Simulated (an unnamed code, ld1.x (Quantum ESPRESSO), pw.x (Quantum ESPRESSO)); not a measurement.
**What a changed setting does to a pw.x run (sc Au)**

Potential: PAW, ld1.x (Quantum ESPRESSO) 7.5, LDA (PW92); core [Xe] 4f14, reference 5d10 6s1 6p0; waves: 6s (bound): rcut 2.50, rcutus 2.65 bohr; 6s channel at 2.85 Ry: rcut 2.50, rcutus 2.65 bohr; 6p (bound, empty): rcut 2.75, rcutus 3.20 bohr; 6p channel at 1.85 Ry: rcut 2.75, rcutus 3.20 bohr; 5d (bound): rcut 2.10, rcutus 2.60 bohr; 5d channel at 1.55 Ry: rcut 2.10, rcutus 2.60 bohr; local part: all-electron potential smoothed inside 2.15 bohr (lloc = -2); core correction: a·sin(br)/r model core inside 2.30 bohr; augmentation: PSQ, inside the norm-conserving radii.

The reference run (k-mesh 12³, cutoffs 40/320 Ry, Fermi–Dirac 0.01 Ry, mixing_beta 0.4, conv_thr 1e-9, no spin) gives 1.88 GPa at 18.981 Å³/atom, where all-electron LAPW gives -0.06 GPa. This run, with its own iteration cap, changes k-mesh points per axis to 1, a wrong or extreme entry chosen on purpose.

```
&control
  calculation='scf', prefix='x', pseudo_dir='./', outdir='./tmp', tstress=.true., disk_io='none'
/
&system
  ibrav=0, nat=1, ntyp=1, ecutwfc=40, ecutrho=320, nbnd=13,
  occupations='smearing', smearing='fd', degauss=0.01
/
&electrons
  conv_thr=1e-09, mixing_beta=0.4, electron_maxstep=70
/
ATOMIC_SPECIES
Au 1.0 Au.UPF
CELL_PARAMETERS angstrom
  2.66751188 0.00000000 0.00000000
  0.00000000 2.66751188 0.00000000
  0.00000000 0.00000000 2.66751188
ATOMIC_POSITIONS crystal
Au 0.0000 0.0000 0.0000
K_POINTS automatic
1 1 1 0 0 0
```

```bash
pw.x < Au.scf.in > Au.scf.out
```

How does the run end?

It converges in 10 iterations; the free energy moves by -8.56 eV/atom and the pressure by -36.69 GPa. The result is not a property of the crystal.

```
Message from routine setup:
     using ibrav=0 with symmetry is DISCOURAGED, use correct ibrav instead
     lattice parameter (alat)  =       5.0409  a.u.
     unit-cell volume          =     128.0901 (a.u.)^3
     number of electrons       =        11.00
     number of Kohn-Sham states=           13
     kinetic-energy cutoff     =      40.0000  Ry
     charge density cutoff     =     320.0000  Ry
     scf convergence threshold =      1.0E-09
     Exchange-correlation= SLA  PW   NOGX NOGC
     number of k points=     1  Fermi-Dirac smearing, width (Ry)=  0.0100
     iteration #  1     ecut=    40.00 Ry     beta= 0.40
     total energy              =    -754.85425463 Ry
     estimated scf accuracy    <       0.04073329 Ry
     iteration #  2     ecut=    40.00 Ry     beta= 0.40
     total energy              =    -754.85479990 Ry
     estimated scf accuracy    <       0.00656801 Ry
     iteration #  3     ecut=    40.00 Ry     beta= 0.40
     total energy              =    -754.85547129 Ry
     estimated scf accuracy    <       0.00061198 Ry
     [... 4 iterations left out ...]
     iteration #  8     ecut=    40.00 Ry     beta= 0.40
     total energy              =    -754.85551067 Ry
     estimated scf accuracy    <          2.1E-09 Ry
     iteration #  9     ecut=    40.00 Ry     beta= 0.40
     total energy              =    -754.85551067 Ry
     estimated scf accuracy    <          1.5E-09 Ry
     iteration # 10     ecut=    40.00 Ry     beta= 0.40
     the Fermi energy is    11.5937 ev
!    total energy              =    -754.85551067 Ry
     estimated scf accuracy    <          3.0E-10 Ry
     smearing contrib. (-TS)   =      -0.02703367 Ry
     convergence has been achieved in  10 iterations
          total   stress  (Ry/bohr**3)                   (kbar)     P=     -348.11
     Message from routine punch:
     Nothing written, as per user request (disk_io='none')
```

The run took about 2.4 s on one core of a shared host (Neoverse-V1, 64 threads, 495 GiB, load 24).
